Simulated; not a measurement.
# Photoemission of Si(111) with SiH2Cl on 25 % of the top atoms and H on the rest

Aim: core-level components, unfolded bands and work function of Si(111) with SiH2Cl on 25 % of the top atoms and H on the rest.

Program: an electronic-structure code. Level of theory: DFT, PBE, plane-wave PAW, scalar-relativistic; PAW set soft_1. Results are calculated unless marked as measured.

## Step 1: The starting structure

The cell holds 35 atoms: 1 Cl, 9 H and 25 Si. Cell: a = 7.679 Å, b = 7.679 Å, c = 25.368 Å, α = 90.0°, β = 90.0°, γ = 60.0°. It derives from Si. How the cell was made: terminated face; group: SiH2Cl; share of top atoms: 0.25; rest: H; oxygen in back bonds: 0; lower face: H. Regions: ad, 7 atoms (1 Si, 1 Cl and 5 H); L1, 4 atoms (4 Si); L2, 4 atoms (4 Si); L3, 4 atoms (4 Si); mid, 4 atoms (4 Si); rest, 12 atoms (8 Si and 4 H). Vacuum lies along c.

## Step 2: Relaxation

Levels and vacuum steps follow bond lengths, so the atoms are relaxed first. 12 atoms are held to stand for the bulk. A dipole correction cancels the field between unlike faces.

input.yaml

```yaml
crystal:
  lattice:
    - [7.6791796437, 0.0, 0.0]
    - [3.8395898218, 6.6503646517, 0.0]
    - [0.0, 0.0, 25.3684769138]
  atoms:
    - { symbol: Cl, position: [5.7425e-05, 0.251710412, 0.724066998] }
    - { symbol: H, position: [0.817008284, 4.0703e-05, 0.716694068] }
    - { symbol: H, position: [0.18295153, 0.817008802, 0.716694068] }
    - { symbol: Si, position: [0.0, 0.0, 0.697076808] }
    - { symbol: H, position: [0.5, 0.0, 0.665541608] }
    - { symbol: H, position: [0.0, 0.5, 0.665541608] }
    - { symbol: H, position: [0.5, 0.5, 0.665541608] }
    - { symbol: Si, position: [0.0, 0.0, 0.611537577] }
    - { symbol: Si, position: [0.5, 0.0, 0.611537577] }
    - { symbol: Si, position: [0.0, 0.5, 0.611537577] }
    - { symbol: Si, position: [0.5, 0.5, 0.611537577] }
    - { symbol: Si, position: [0.833333333, 0.333333333, 0.580642818] }
    - { symbol: Si, position: [0.333333333, 0.333333333, 0.580642818] }
    - { symbol: Si, position: [0.833333333, 0.833333333, 0.580642818] }
    - { symbol: Si, position: [0.333333333, 0.833333333, 0.580642818] }
    - { symbol: Si, position: [0.833333333, 0.333333333, 0.48795854] }
    - { symbol: Si, position: [0.333333333, 0.333333333, 0.48795854] }
    - { symbol: Si, position: [0.833333333, 0.833333333, 0.48795854] }
    - { symbol: Si, position: [0.333333333, 0.833333333, 0.48795854] }
    - { symbol: Si, position: [0.166666667, 0.166666667, 0.45706378] }
    - { symbol: Si, position: [0.666666667, 0.166666667, 0.45706378] }
    - { symbol: Si, position: [0.166666667, 0.666666667, 0.45706378] }
    - { symbol: Si, position: [0.666666667, 0.666666667, 0.45706378] }
    - { symbol: Si, position: [0.166666667, 0.166666667, 0.364379502] }
    - { symbol: Si, position: [0.666666667, 0.166666667, 0.364379502] }
    - { symbol: Si, position: [0.166666667, 0.666666667, 0.364379502] }
    - { symbol: Si, position: [0.666666667, 0.666666667, 0.364379502] }
    - { symbol: Si, position: [0.0, 0.0, 0.333484743] }
    - { symbol: Si, position: [0.5, 0.0, 0.333484743] }
    - { symbol: Si, position: [0.0, 0.5, 0.333484743] }
    - { symbol: Si, position: [0.5, 0.5, 0.333484743] }
    - { symbol: H, position: [0.0, 0.0, 0.275933002] }
    - { symbol: H, position: [0.5, 0.0, 0.275933002] }
    - { symbol: H, position: [0.0, 0.5, 0.275933002] }
    - { symbol: H, position: [0.5, 0.5, 0.275933002] }
kpoints:
  mp_grid: { grid: [3, 3, 1] }
scf:
  occupations: { method: fermi_dirac, width: 0.02 }
  n_extra_bands: 25
hamiltonian:
  xc: pbe
  pseudopotentials: { kind: paw, paw: { folder: soft_1 } }
output:
  forces: true
  write_potential: true
  volumetric_format: []
efield:
  axis: 3
  dipole_correction: true
relax:
  f_tol: 0.03
  max_steps: 70
  constraints: [{ sites: [23, 24, 25, 26, 27, 28, 29, 30, 31, 32, 33, 34] }]
```

On the command line:

```
dft run input.yaml --threads 4 --pin off --max-ram 14336MiB --backend cpu --events-out ev --progress --plain --runs-dir out
```

Numbers of over 12 decimals in the logs are rounded to 6 here.

Output:

```text
scf.n_extra_bands = 25 over 58 filled bands (N_el = 116.0): the run solves 83 bands
Engine: dft, x86_64-unknown-linux-gnu
Pseudopotentials: kind: paw
Pseudopotential: Cl, paw, valence charge 7, recommended cutoff 420 eV (normal), soft_1/Cl.paw
Pseudopotential: H, paw, valence charge 1, recommended cutoff 420 eV (normal), soft_1/H.paw
Pseudopotential: Si, paw, valence charge 4, recommended cutoff 420 eV (normal), soft_1/Si.paw
Functional definition: PBE
  parameter kappa = 0.804
  parameter beta = 0.066725
  exchange = pbe_x(kappa = kappa, mu = beta*pi^2/3)
  correlation = pbe_c(beta = beta)
Crystal: 35 atoms, lattice volume = 1295.551 Å³
Basis set: ecut = 420 eV, 25279 PW (Γ), exchange–correlation on 108×108×360 points (8 copies of the dense FFT grid, shifted against one another)
Bands: 83, of which v1, the nominal top of the filled ones, is band 58 counted from 1 (57 counted from 0)
Symmetry: 1 space group operations
Space group: P1 (ITA 1), of the structure as read, at distance tolerance 1.1e-4 Å
k-points: 5 of 9 (time reversal used)
Non-local potential: Cl, projectors of the file, l = 0: 2, l = 1: 2, l = 2: 1
Non-local potential: H, projectors of the file, l = 0: 2, l = 1: 1
Non-local potential: Si, projectors of the file, l = 0: 2, l = 1: 2, l = 2: 1
PAW form: soft (Blöchl's): semilocal exchange-correlation on the pseudo side does not see the compensation charge
PAW one-centre angular grid: Cl, 110 points (default); XC on 64 Gauss nodes
PAW one-centre angular grid: H, 110 points (default); XC on 64 Gauss nodes
PAW one-centre angular grid: Si, 110 points (default); XC on 64 Gauss nodes
Initial density: superposition of atomic densities (neutral atoms: chi_scale 0, normalization atom)
Initial wavefunctions: pseudopotential atomic-orbital guess
Functional: x = pbe(κ = 0.804, μ = 0.219515), c = pbe(β = 0.066725)
SCF iter   1: F=—  HF=-17122.943452 eV  |F-HF|=—  |Δ(HF+E_count)|=         —  Δρ=4.11e-2  dr2=1.91e1  ethr=3.10e-3  p=0.000 e·Å  D=7.09e-7 V/Å  ΔV_dip=-0.00 eV  dr2_dipole=7.43e-5  V_vac-E_F(+/−)=6.34/6.34 eV  ⟨swp⟩=10.0  Hψ=2755  notcnv=0  defer=23
efield: sawtooth ramp at fractional position 0.9500 (placed from the atoms, in the widest stretch of the axis that holds none; the zero of the levels goes with the place), width 0.1000; the density the first Hamiltonian is built on has a dipole p = 0.000 e·Å; the dipole correction subtracts the counter field D = 7.09e-7 V/Å, which shifts the + side's vacuum level by -0.00 eV against the − side's; the planar-averaged density in the ramp window peaks in size at 2.6e-6 e/Å³
preconditioner: auto → Resta (q_TF=auto, 1.825 Å⁻¹)  ε∞=2.8  [insulator: Δε(μ)=1.434 eV  Ē_g=8.221 eV  σ=0.020 eV  W_gap=1.00  n_scr=134 (ndim 8)  ℏωp=11.0 eV  f_vac=0.468  D(μ)=0.00/eV (n_scr^D=0)  ε∞_Penn≈2.8  vacuum switching on, ρ_ref=4.9e-3 e/Å³]
SCF iter   2: F=—  HF=-17118.621850 eV  |F-HF|=—  |Δ(HF+E_count)|=    4.32e0  Δρ=2.01e-2  dr2=5.08e0  ethr=3.10e-3  p=-0.008 e·Å  D=-1.19e-3 V/Å  ΔV_dip=0.03 eV  dr2_dipole=6.98e-4  V_vac-E_F(+/−)=5.66/5.63 eV  ⟨swp⟩=3.0  Hψ=745  notcnv=0  defer=94
SCF iter   3: F=—  HF=-17117.297351 eV  |F-HF|=—  |Δ(HF+E_count)|=    1.32e0  Δρ=2.37e-3  dr2=4.00e-1  ethr=3.10e-3  p=0.021 e·Å  D=3.00e-3 V/Å  ΔV_dip=-0.08 eV  dr2_dipole=1.45e-2  V_vac-E_F(+/−)=4.14/4.22 eV  ⟨swp⟩=3.6  Hψ=764  notcnv=0  defer=92
SCF iter   4: F=—  HF=-17117.261413 eV  |F-HF|=—  |Δ(HF+E_count)|=   3.59e-2  Δρ=1.30e-3  dr2=3.78e-2  ethr=3.45e-4  p=-0.057 e·Å  D=-7.91e-3 V/Å  ΔV_dip=0.20 eV  dr2_dipole=4.34e-3  V_vac-E_F(+/−)=4.48/4.28 eV  ⟨swp⟩=4.6  Hψ=649  notcnv=0  defer=88
SCF iter   5: F=—  HF=-17117.276613 eV  |F-HF|=—  |Δ(HF+E_count)|=   1.52e-2  Δρ=4.87e-4  dr2=3.45e-2  ethr=3.25e-5  p=0.010 e·Å  D=1.34e-3 V/Å  ΔV_dip=-0.03 eV  dr2_dipole=1.64e-2  V_vac-E_F(+/−)=4.28/4.31 eV  ⟨swp⟩=5.0  Hψ=643  notcnv=0  defer=88
SCF iter   6: F=—  HF=-17117.272496 eV  |F-HF|=—  |Δ(HF+E_count)|=   4.12e-3  Δρ=1.70e-4  dr2=6.83e-4  ethr=2.97e-5  p=-0.043 e·Å  D=-5.99e-3 V/Å  ΔV_dip=0.15 eV  dr2_dipole=1.02e-5  V_vac-E_F(+/−)=4.33/4.18 eV  ⟨swp⟩=4.2  Hψ=575  notcnv=0  defer=83
SCF iter   7: F=—  HF=-17117.272459 eV  |F-HF|=—  |Δ(HF+E_count)|=   3.70e-5  Δρ=4.05e-5  dr2=3.48e-5  ethr=5.89e-7  p=-0.045 e·Å  D=-6.28e-3 V/Å  ΔV_dip=0.16 eV  dr2_dipole=2.04e-8  V_vac-E_F(+/−)=4.33/4.17 eV  ⟨swp⟩=2.0  Hψ=623  notcnv=0  defer=83
SCF iter   8: F=-17117.272480 eV  HF=-17117.272482 eV  |F-HF|=2.09e-6  |Δ(HF+E_count)|=   2.28e-5  Δρ=1.35e-5  dr2=4.62e-6  ethr=1.94e-8  p=-0.045 e·Å  D=-6.27e-3 V/Å  ΔV_dip=0.16 eV  dr2_dipole=7.66e-10  V_vac-E_F(+/−)=4.33/4.17 eV  ⟨swp⟩=13.6  Hψ=4073  notcnv=0
SCF 1 converged in 8 iterations: F = -17117.272480 eV  dr2 = 4.62e-6
  greatest PAW one-centre occupation: 0.906 electrons in one spin orbital (limit 2), on the Cl atom at site 0 (counted from 0), in its partial waves of l = 0
relax step   1: F+E_penalty+E_count = -17117.27247986 eV  Δ(F+E_penalty+E_count) = +0.000e0 eV  max|allowed force component| = 2.900e0 eV/Å  Δτ_max = 0.0000 Å  (8 SCF iters, dr2 threshold 2.25e-5 eV, accepted)
Initial density: handed on by an earlier stage of this run
Initial wavefunctions: those handed on with the density
iter 1 solved again at ethr=1.55e-4 eV; its pass at ethr=3.10e-3 eV (dr2=1.80e-1 eV) is discarded
SCF iter   1: F=—  HF=-17117.997583 eV  |F-HF|=—  |Δ(HF+E_count)|=         —  Δρ=4.00e-3  dr2=1.83e-1  ethr=1.55e-4  p=-0.045 e·Å  D=-6.27e-3 V/Å  ΔV_dip=0.16 eV  dr2_dipole=1.15e-5  V_vac-E_F(+/−)=4.34/4.18 eV  ⟨swp⟩=2.0  Hψ=1531  notcnv=0  defer=83
efield: sawtooth ramp at fractional position 0.9500 (handed on by an earlier solve), width 0.1000; the density the first Hamiltonian is built on has a dipole p = -0.045 e·Å; the dipole correction subtracts the counter field D = -6.27e-3 V/Å, which shifts the + side's vacuum level by +0.16 eV against the − side's; the planar-averaged density in the ramp window peaks in size at 3.1e-6 e/Å³
preconditioner: auto → Resta (q_TF=auto, 1.825 Å⁻¹)  ε∞=2.9  [insulator: Δε(μ)=1.086 eV  Ē_g=7.991 eV  σ=0.020 eV  W_gap=1.00  n_scr=134 (ndim 8)  ℏωp=11.0 eV  f_vac=0.492  D(μ)=0.00/eV (n_scr^D=0)  ε∞_Penn≈2.9  vacuum switching on, ρ_ref=4.6e-3 e/Å³]
SCF iter   2: F=—  HF=-17117.960377 eV  |F-HF|=—  |Δ(HF+E_count)|=   3.72e-2  Δρ=1.83e-3  dr2=3.18e-2  ethr=1.55e-4  p=-0.059 e·Å  D=-8.27e-3 V/Å  ΔV_dip=0.21 eV  dr2_dipole=4.17e-3  V_vac-E_F(+/−)=4.42/4.21 eV  ⟨swp⟩=3.0  Hψ=592  notcnv=0  defer=83
[...]
SCF iter   5: F=—  HF=-17118.184960 eV  |F-HF|=—  |Δ(HF+E_count)|=   1.48e-6  Δρ=5.49e-6  dr2=4.80e-6  ethr=2.36e-9  p=-0.125 e·Å  D=-1.75e-2 V/Å  ΔV_dip=0.44 eV  dr2_dipole=2.41e-6  V_vac-E_F(+/−)=4.58/4.13 eV  ⟨swp⟩=2.0  Hψ=561  notcnv=0  defer=92
SCF iter   6: F=-17118.184959 eV  HF=-17118.184959 eV  |F-HF|=8.88e-10  |Δ(HF+E_count)|=   6.45e-7  Δρ=1.60e-6  dr2=5.05e-8  ethr=8.62e-11  p=-0.126 e·Å  D=-1.76e-2 V/Å  ΔV_dip=0.45 eV  dr2_dipole=3.18e-9  V_vac-E_F(+/−)=4.58/4.13 eV  ⟨swp⟩=9.4  Hψ=3085  notcnv=0
SCF 18 converged in 6 iterations: F = -17118.184959 eV  dr2 = 5.05e-8
relax step  18: F+E_penalty+E_count = -17118.18495934 eV  Δ(F+E_penalty+E_count) = -2.054e-4 eV  max|allowed force component| = 1.093e-2 eV/Å  Δτ_max = 0.0540 Å  (6 SCF iters, accepted)
NSCF: frozen V_eff on 5 k-points
the band table was solved once a step of the walk had ended and its energy, with any forces and stress, was formed, with the checks that follow a solve (3173 applications of the Hamiltonian). They found nothing against the state; the energy, forces and stress were not computed again (output.eigenvalues in the input reference)
WARN: The output density's exchange-correlation potential varies sharply where the density is thin. Do not read a vacuum level from v_tot or v_xc, or from such a field of the output density. On a cell that repeats whose density bears no net charge and no dipole along the vacuum's axis use v_es (v_loc + v_h of the components); under efield.dipole_correction with no amplitude use v_es + v_field, which holds any externa [...]
SCF converged after 6 iterations
Free energy (F): -17118.184959 eV
Harris-Foulkes:  -17118.184959 eV  (|F-HF|=8.88e-10)
Internal energy: -17118.184959 eV  (E = F + TS)
E sigma→0 (E₀):  -17118.184959 eV
Fermi energy:    0.198770 eV
Dipole field:    D = -0.017584 V/Å  (p = -0.125894 e·Å, saw-weighted, corrected)
Work function:   Φ+ = 4.5760 eV   Φ− = 4.1299 eV
Levels:          The Fermi level and band energies are counted from a zero that moves with the ramp; work functions are not
--- Per-component energies (eV) ---
  E_band       = -629.641359
  E_kinetic    = 1287.839348
  E_local      = -30327.773320  (includes V_loc(G=0)·N_el)
  E_nonlocal   = 606.963308
  E_hartree    = 14630.831963
  E_xc         = -1594.842983
  E_vxc        = -1407.501724  (∫ρ·V_xc dr)
  E_paw        = -13455.178934  (= ΣΔE_a)
  E_vpaw       = -50.838144  (= ΣTr[D̂ρ^β])
  E_aug_tail   = -0.007889  (compensation charges beyond the density's cutoff)
  E_efield     = 0.001107  (sawtooth field / dipole correction)
  E_vefield    = 0.015462  (∫n·V_field dr)
  E_ewald      = 11733.982440
  E_smearing   = -0.000000  (= −TS)
  E_closure    = 0.000000  (closes the sum)
  Σ components = -17118.184959   (vs F -17118.184959, Δ=0.00e0)
--- Forces (eV/Å), atoms counted from 1 ---
  atom   1  Cl    -0.00496081     0.00042672    -0.00109749
  atom   2  H      0.00431220    -0.00094644    -0.00343136
  atom   3  H     -0.00246408     0.01067602    -0.00362711
  atom   4  Si     0.00038086    -0.00649985     0.01092624
  atom   5  H      0.00403471     0.00082057    -0.00104768
  atom   6  H     -0.00283039    -0.00513877     0.00089964
  atom   7  H      0.00275130    -0.00418163     0.00028771
  atom   8  Si     0.00215391    -0.00321044    -0.00216835
  atom   9  Si    -0.00375199    -0.00115888     0.00366250
  atom  10  Si     0.00215622     0.00175057     0.00368314
  atom  11  Si    -0.00213012     0.00588717     0.00139251
  atom  12  Si     0.00053591     0.00107806    -0.00233893
  atom  13  Si     0.00000063    -0.00049944     0.00147063
  atom  14  Si    -0.00176958    -0.00010313    -0.00329760
  atom  15  Si     0.00286847    -0.00194803    -0.00357082
  atom  16  Si    -0.00054099    -0.00018257     0.00149044
  atom  17  Si     0.00045793     0.00102602    -0.00043637
  atom  18  Si     0.00262334     0.00105947     0.00090164
  atom  19  Si    -0.00451707     0.00073113     0.00047960
  atom  20  Si    -0.00016688     0.00022278    -0.00150395
  atom  21  Si    -0.00016400     0.00019705    -0.00182732
  atom  22  Si    -0.00031724    -0.00006914    -0.00280591
  atom  23  Si     0.00026854    -0.00066754    -0.00023986
  atom  24  Si    -0.00404648    -0.00083589    -0.06395654
  atom  25  Si     0.00457685     0.01465600    -0.08563095
  atom  26  Si     0.01317120    -0.00385572    -0.08571817
  atom  27  Si    -0.01231229    -0.00910893    -0.05758542
  atom  28  Si    -0.00085422    -0.00078675     0.84865155
  atom  29  Si     0.00077720     0.00315308     0.85480483
  atom  30  Si     0.00310474    -0.00062145     0.85297116
  atom  31  Si    -0.00343350    -0.00192927     0.83586763
  atom  32  H     -0.00005352     0.00005861    -0.77390773
  atom  33  H      0.00008256    -0.00121223    -0.77360901
  atom  34  H     -0.00090681     0.00051004    -0.77382987
  atom  35  H      0.00101960     0.00066413    -0.77593163
  max |Σ_I F_I| component: 7.28e-5 eV/Å
--- Band table (eV; the first three rows and the last of 5) ---
  k-point 0: bands = [... 54 lower, -0.8119, -0.8101, -0.3657, -0.3633, 0.7661, 0.7685, 0.7777, 1.2268, ... 21 higher]
  k-point 1: bands = [... 54 lower, -1.4674, -1.4043, -1.3107, -0.7653, 0.9111, 1.5236, 1.5613, 1.6102, ... 21 higher]
  k-point 2: bands = [... 54 lower, -1.4673, -1.4043, -1.3106, -0.7651, 0.9110, 1.5215, 1.5631, 1.6091, ... 21 higher]
  k-point 4: bands = [... 54 lower, -2.2813, -1.5395, -1.5069, -1.3963, 2.0045, 2.0396, 2.1057, 2.2372, ... 21 higher]
--- Relaxed structure (18 steps of the walk, 16 accepted, 0 SCFs on fresh bases) ---
  F+E_penalty+E_count = -17118.18495934 eV   max|allowed force component| = 1.093e-2 eV/Å
  atoms:
    - { symbol: Cl, position: [0.121875, 0.122667, 0.744650] }
    - { symbol: H, position: [0.772951, 0.081811, 0.724564] }
    - { symbol: H, position: [0.092483, 0.767819, 0.723788] }
    - { symbol: Si, position: [-0.013897, -0.017876, 0.706223] }
    - { symbol: H, position: [0.503584, -0.00191288, 0.671461] }
    - { symbol: H, position: [-0.00185582, 0.504873, 0.671470] }
    - { symbol: H, position: [0.499112, 0.500271, 0.671963] }
    - { symbol: Si, position: [1.843485513546087e-5, 0.000119683, 0.613587] }
    - { symbol: Si, position: [0.501087, -0.000272133, 0.612288] }
    - { symbol: Si, position: [-0.000363096, 0.501321, 0.612306] }
    - { symbol: Si, position: [0.499709, 0.499921, 0.612692] }
    - { symbol: Si, position: [0.833301, 0.333500, 0.582482] }
    - { symbol: Si, position: [0.333236, 0.333345, 0.582114] }
    - { symbol: Si, position: [0.833771, 0.833931, 0.581381] }
    - { symbol: Si, position: [0.333303, 0.833451, 0.582378] }
    - { symbol: Si, position: [0.833577, 0.332944, 0.489196] }
    - { symbol: Si, position: [0.333364, 0.333371, 0.488997] }
    - { symbol: Si, position: [0.833488, 0.833529, 0.488484] }
    - { symbol: Si, position: [0.333093, 0.833491, 0.489139] }
    - { symbol: Si, position: [0.166717, 0.166667, 0.457499] }
    - { symbol: Si, position: [0.666537, 0.167028, 0.457383] }
    - { symbol: Si, position: [0.167026, 0.666548, 0.457382] }
    - { symbol: Si, position: [0.666567, 0.666418, 0.457552] }
    - { symbol: Si, position: [0.166666667, 0.166666667, 0.364379502] }
    - { symbol: Si, position: [0.666667, 0.166666667, 0.364379502] }
    - { symbol: Si, position: [0.166667, 0.666666667, 0.364379502] }
    - { symbol: Si, position: [0.666667, 0.666666667, 0.364379502] }
    - { symbol: Si, position: [0.0, 0.0, 0.333485] }
    - { symbol: Si, position: [0.500000, 0.0, 0.333485] }
    - { symbol: Si, position: [-2.7755575615628914e-17, 0.5, 0.333485] }
    - { symbol: Si, position: [0.500000, 0.5, 0.333485] }
    - { symbol: H, position: [0.0, 0.0, 0.275933002] }
    - { symbol: H, position: [0.500000, 0.0, 0.275933002] }
    - { symbol: H, position: [-2.7755575615628914e-17, 0.5, 0.275933002] }
    - { symbol: H, position: [0.500000, 0.5, 0.275933002] }
```

Wall time 12 min (4 threads of AMD EPYC (Zen 3), shared host); peak memory 2.4 GiB.

Relaxation path:

| step | energy less that of the first step (eV) | largest force component (eV/Å) |
| --- | --- | --- |
| 1 | 0.0000 | 2.9004 |
| 2 | -0.6834 | 1.1271 |
| 3 | -0.8664 | 0.1574 |
| 4 | -0.8903 | 0.0704 |
| 5 | -0.8946 | 0.0401 |
| 6 | -0.9004 | 0.0196 |
| 7 | -0.9016 | 0.1829 |
| 8 | -0.9042 | 0.1555 |
| 9 | -0.9078 | 0.0697 |
| 10 | -0.9096 | 0.0366 |
| 11 | -0.9075 | 0.2037 |
| 12 | -0.9089 | 0.0499 |
| 13 | -0.9104 | 0.0061 |
| 14 | -0.9114 | 0.0593 |
| 15 | -0.9117 | 0.0486 |
| 16 | -0.9123 | 0.0231 |
| 17 | -0.9123 | 0.0231 |
| 18 | -0.9125 | 0.0109 |

Relaxation steps 11, 12 were tried and not accepted.

The atoms that moved most (Å):

| atom | dx | dy | dz | length |
| --- | --- | --- | --- | --- |
| Cl1 | 0.440 | -0.858 | 0.522 | 1.097 |
| H3 | -0.884 | -0.327 | 0.180 | 0.959 |
| H2 | -0.024 | 0.544 | 0.200 | 0.580 |
| Si4 | -0.175 | -0.119 | 0.232 | 0.314 |
| H7 | -0.006 | 0.002 | 0.163 | 0.163 |
| H6 | 0.004 | 0.032 | 0.150 | 0.154 |
| H5 | 0.020 | -0.013 | 0.150 | 0.152 |
| Si8 | 0.001 | 0.001 | 0.052 | 0.052 |

The relaxed structure:

```cif
data_structure
_symmetry_space_group_name_H-M 'P 1'
_symmetry_Int_Tables_number 1
_cell_length_a 7.6792
_cell_length_b 7.6792
_cell_length_c 25.3685
_cell_angle_alpha 90.000
_cell_angle_beta 90.000
_cell_angle_gamma 60.000
_cell_volume 1295.55
loop_
_atom_site_label
_atom_site_type_symbol
_atom_site_fract_x
_atom_site_fract_y
_atom_site_fract_z
_atom_site_occupancy
Cl1 Cl 0.12187 0.12267 0.74465 1
H2 H 0.77295 0.08181 0.72456 1
H3 H 0.09248 0.76782 0.72379 1
Si4 Si 0.98610 0.98212 0.70622 1
H5 H 0.50358 0.99809 0.67146 1
H6 H 0.99814 0.50487 0.67147 1
H7 H 0.49911 0.50027 0.67196 1
Si8 Si 0.00002 0.00012 0.61359 1
Si9 Si 0.50109 0.99973 0.61229 1
Si10 Si 0.99964 0.50132 0.61231 1
Si11 Si 0.49971 0.49992 0.61269 1
Si12 Si 0.83330 0.33350 0.58248 1
Si13 Si 0.33324 0.33334 0.58211 1
Si14 Si 0.83377 0.83393 0.58138 1
Si15 Si 0.33330 0.83345 0.58238 1
Si16 Si 0.83358 0.33294 0.48920 1
Si17 Si 0.33336 0.33337 0.48900 1
Si18 Si 0.83349 0.83353 0.48848 1
Si19 Si 0.33309 0.83349 0.48914 1
Si20 Si 0.16672 0.16667 0.45750 1
Si21 Si 0.66654 0.16703 0.45738 1
Si22 Si 0.16703 0.66655 0.45738 1
Si23 Si 0.66657 0.66642 0.45755 1
Si24 Si 0.16667 0.16667 0.36438 1
Si25 Si 0.66667 0.16667 0.36438 1
Si26 Si 0.16667 0.66667 0.36438 1
Si27 Si 0.66667 0.66667 0.36438 1
Si28 Si 0.00000 0.00000 0.33348 1
Si29 Si 0.50000 0.00000 0.33348 1
Si30 Si 0.00000 0.50000 0.33348 1
Si31 Si 0.50000 0.50000 0.33348 1
H32 H 0.00000 0.00000 0.27593 1
H33 H 0.50000 0.00000 0.27593 1
H34 H 0.00000 0.50000 0.27593 1
H35 H 0.50000 0.50000 0.27593 1
```

Numbers from this step:

| Property | Result |
| --- | --- |
| free energy | -17118.1850 eV |
| Fermi energy | 0.1988 eV |
| symmetry operations | 1 |
| gap on the k-mesh | 1.129 eV |
| ionisation potential, upper face | 5.138 eV |
| upper vacuum level less the lowest empty level (Kohn–Sham affinity) | 4.009 eV |
| ionisation potential, lower face | 4.692 eV |

The relaxation ends 26 meV an atom lower, with a largest force component of 0.011 eV/Å on the free atoms.

(Part 1 of 4 ends here.)

[Logs are printed without paths, hosts, clocks, repeated set-up lines and the standing remarks that a program may print on its own settings, such as how far it seeks lower states.]

[Hosts, paths, dates, database ids (printed as entryN), source tags and the programs' standing remarks are cut or masked in the printed files.]

[Maps of the electrostatic potential energy from the program leave out the sawtooth potential of an applied field or a dipole correction, so their vacuum need not be flat; work functions include it.]
